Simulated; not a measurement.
# Structure relaxation of CaNi₃

These are results of DFT PBE, scalar-relativistic, plane waves, PAW, not measurements. Cutoff 420 eV, Γ-centred k mesh, Gaussian smearing, collinear spin, first started from parallel moments.

CaNi₃ was placed on the A15 structure type (Pm-3n, No. 223), with Ca in place of Si, Ni in place of Cr, at a guessed volume.

```
Ca Ni
1.0
     4.88475    0.00000    0.00000
     0.00000    4.88475    0.00000
     0.00000    0.00000    4.88475
Ca Ni
2 6
Direct
  0.00000 0.00000 0.00000
  0.50000 0.50000 0.50000
  0.00000 0.50000 0.25000
  0.00000 0.50000 0.75000
  0.25000 0.00000 0.50000
  0.75000 0.00000 0.50000
  0.50000 0.75000 0.00000
  0.50000 0.25000 0.00000
```

Cell and atoms relax at zero pressure; the relaxation can't lower the symmetry of the start.

Energies over the elements count from the elements' standard structures at the same level, with no empirical corrections.

(1) Describe the relaxed structure.

(2) What are its volume, energy, gap and moment?

## Answers

(1) It keeps Pm-3n (No. 223). The result has the A15 structure. Conventional cell: a = 4.925 Å. Ca has 12 Ni at 2.75 Å; around Ni lie 2 Ni at 2.46 Å, 4 Ca at 2.75 Å and 8 Ni at 3.02 Å.

```
Ca Ni
1.0
     4.92509    0.00000    0.00000
     0.00000    4.92509    0.00000
     0.00000    0.00000    4.92509
Ca Ni
2 6
Direct
  0.00000 0.00000 0.00000
  0.50000 0.50000 0.50000
  0.00000 0.50000 0.25000
  0.00000 0.50000 0.75000
  0.25000 0.00000 0.50000
  0.75000 0.00000 0.50000
  0.50000 0.75000 0.00000
  0.50000 0.25000 0.00000
```

(2) The volume per atom is 14.93 Å³ and the density is 6.01 g/cm³. The energy over the elements is 0.34 eV/atom. The gap on the 8×8×8 mesh is 0 eV (a metal), the net moment per atom is 0.30 μB and the largest site moment is 0.44 μB.

The final run used a 8×8×8 mesh on its 8-atom cell and 0.10 eV smearing. For metals, differences of a few meV/atom aren't resolved. Symmetry constrained the relaxation, so the result can be a saddle point.

Cost: 2 runs of about 4.5 core-minutes in all, on Intel Xeon Platinum 8488C (Sapphire Rapids) (shared hosts).